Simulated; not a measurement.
Pb: forces and stress of a distorted cell

Cell: Pb placed on the sites of a rock-salt lattice with a pair of atoms on one site (one element), then sheared and rattled, one atom being moved towards a neighbour.

PBE, all-electron LAPW, scalar-relativistic, point nucleus. Occupations are Fermi–Dirac at 0.15 eV on a coarse k-mesh, 2×2×2 (half-step shift); the results hold for that mesh. For a metal, stress, forces and moments on so few k-points can be far from the converged ones. On this fcc-type cell the shift lowers the mesh's symmetry. Spin-restricted. Labels count atoms in the order given.

```
Pb
1.0
    -3.78304   -0.13850    3.80253
     0.13630    3.76537    3.80032
    -3.86431    3.84885   -0.21978
Pb
3
Direct
  0.63735 0.78557 0.71652
  0.92317 0.19466 0.15138
  0.31951 0.43672 0.26567
```

Forces (eV/Å): Pb1 (0.152, -0.228, 0.358); Pb2 (-1.572, -2.016, 1.613); Pb3 (1.420, 2.244, -1.972).

Stress tensor (GPa, compression positive):
```
 4.01  2.71 -3.68
 2.71 -0.90 -2.53
-3.68 -2.53  3.94
```

```yaml
All-electron_free_energy_E_−_TS_its_zero_hangs_on_the_relativistic_scheme_and_nucleus: -1704674.875 eV
Pressure: 2.35 GPa
Largest_force: 3.307 eV/Å
```

(1) Repeat with r2SCAN by all-electron PAW datasets generated for the cell without frozen cores, scalar-relativistic, point nucleus.

(2) What does LDA (PW92) by all-electron full-potential LAPW, scalar-relativistic, point nucleus give for this geometry?

Answers

(1) Against PBE, the pressure goes down by 1.19 GPa to 1.16 GPa, and the forces move by 0.148 eV/Å (r.m.s. over the atoms).

```tsv
atom	Fx (eV/Å)	Fy (eV/Å)	Fz (eV/Å)
Pb1	0.045	-0.272	0.298
Pb2	-1.504	-1.902	1.538
Pb3	1.459	2.174	-1.836
```

(2) Compared with PBE, the pressure goes down by 3.12 GPa to -0.77 GPa, and the forces move by 0.308 eV/Å (r.m.s. over the atoms).

Forces (eV/Å): Pb1 (0.067, -0.242, 0.293); Pb2 (-1.386, -1.789, 1.393); Pb3 (1.318, 2.032, -1.686).
